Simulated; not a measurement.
A crystal relaxed with r2SCAN has space group Imm2 (No. 44) and a = 4.165 Å, b = 12.490 Å, c = 5.891 Å.

```
atom  site       x       y       z
  As    4d  0.0000  0.3310  0.0004
  Xx    4d  0.5000  0.3210  0.2339
  Bi    2a  0.0000  0.0000  0.9980
  Xx    2b  0.5000  0.0000  0.2835
```

The HSE06 gap is indirect, 0.01 eV (Γ–X (0.20 of the way from Γ) to Γ), below the direct gap of 0.06 eV at Γ. (With 0.02 eV of smearing so small a gap leaves both edges partly filled, and it could close between the points sampled.) With PBE the bands overlap by 0.02 eV (counted from 1, band 42 peaks at Γ–X (0.20 of the way from Γ) and band 43 bottoms out at S–Γ (0.90 of the way from S)): no gap. Meshes: HSE06 4×4×4, PBE 8×8×8.

**Question.** Which element is Xx?
A. Al
B. Ga
C. B
D. In

**Answer.** B. Xx is Ga: an ordered 6-atom cell of Ga3BiAs2 on the zincblende lattice (Imm2). As has 4 Ga at 2.46–2.50 Å; Ga has 3 As at 2.46–2.50 Å and 1 Bi at 2.72 Å; Bi has 4 Ga at 2.68–2.72 Å; Ga has 2 As at 2.47 Å and 2 Bi at 2.68 Å.

(Calculated; spin-unpolarised; the phase may be known or hypothetical.)

Spin-orbit coupling is left out; in compounds of Pb, Bi, Tl or Hg it can lower a gap by up to about 1 eV, split its edges or invert the bands.

Where an edge lies off the special points, it is a point of the mesh or the k point where a search put PBE's edge or least direct gap, reused for the other functionals, whose own edges may lie a little apart; PBE's own value is read along its path and can be a few hundredths of an eV high.

Wall-clock times with 6 atoms in the input: PBE band structure, 57 s; r2SCAN relaxation, 3.4 min; PBE relaxation, 3.7 min; HSE06 single point, 8.7 min. They ran on 4 threads (processor not recorded). Launch command: `dft run input.yaml --threads 4 --pin off --max-ram 5529MiB --backend cpu --events-out ev --progress --plain --runs-dir out`. Each time covers all that its run computed. The program was a development build.
